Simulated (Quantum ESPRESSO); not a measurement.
Crystal: HfGe.

```xyz
2
Lattice="3.5958 0.0000 0.0000 0.0000 3.5958 0.0000 0.0000 0.0000 3.5958" Properties=species:S:1:pos:R:3 pbc="T T T"
Hf    0.0000    0.0000    0.0000
Ge    1.7979    1.7979    1.7979
```

The cell was built by a generator and needn't be a form met in nature.

* Program: Quantum ESPRESSO 7.5
* Task: Wannier functions
* Functional: PBEsol
* Potentials or basis: GBRV 1.5 PBEsol
* Cutoff: 612 eV
* Density cutoff: 4898 eV
* k mesh: 6 × 6 × 6
* Occupations: fermi-dirac, width 0.05 eV
* Spin: no spin polarisation
* Iterations: 0
* Mixing beta: 0.5
* Most SCF iterations: 120
* SCF threshold: 4e-10 Ry
* k mesh for the Wannier functions: 4 × 4 × 4
* Projections: Hf spd, Ge sp

Start: atomic projections with disentanglement, frozen window up to 2.0 eV over the reference level; the lowest 9 bands are left out; no minimisation of the spread. The reference level is the Fermi level, or the middle of the gap.

With atomic projections with disentanglement, how many functions result, how localised are they, and how well do they interpolate the bands?

13 functions with spreads from 1.21 to 3.19 Å², 25.9 Å² in all; they miss the direct bands by 46 meV (root mean square).

Wannier functions:
```csv
function,nearest atom,distance (Å),spread (Å²),on-site energy from the reference level (eV)
1,1 Hf,0.00,2.61,2.02
2,1 Hf,0.00,3.18,8.01
3,1 Hf,0.00,3.17,8.02
4,1 Hf,0.00,3.19,8.00
5,1 Hf,0.00,1.49,2.01
6,1 Hf,0.00,1.59,2.03
7,1 Hf,0.00,1.61,2.02
8,1 Hf,0.00,1.49,2.01
9,1 Hf,0.00,1.60,2.02
10,2 Ge,0.00,1.21,-5.99
11,2 Ge,0.00,1.59,2.71
12,2 Ge,0.00,1.59,2.72
13,2 Ge,0.00,1.60,2.69
```

Parts of the spread (Å²): invariant 15.50, diagonal 0.000, off-diagonal 10.44, total 25.93. Against the direct bands the interpolation misses by 46 meV (root mean square) and 375 meV at most, for states up to 1 eV over the reference level.

Caveat: spin-orbit coupling is left out, which moves the levels of the heavy elements.

Timing: a run of the Quantum ESPRESSO calculation behind this (2 atoms in its input) needed 91 s on one thread of Arm Neoverse V2. The host was shared, so the time is rough.
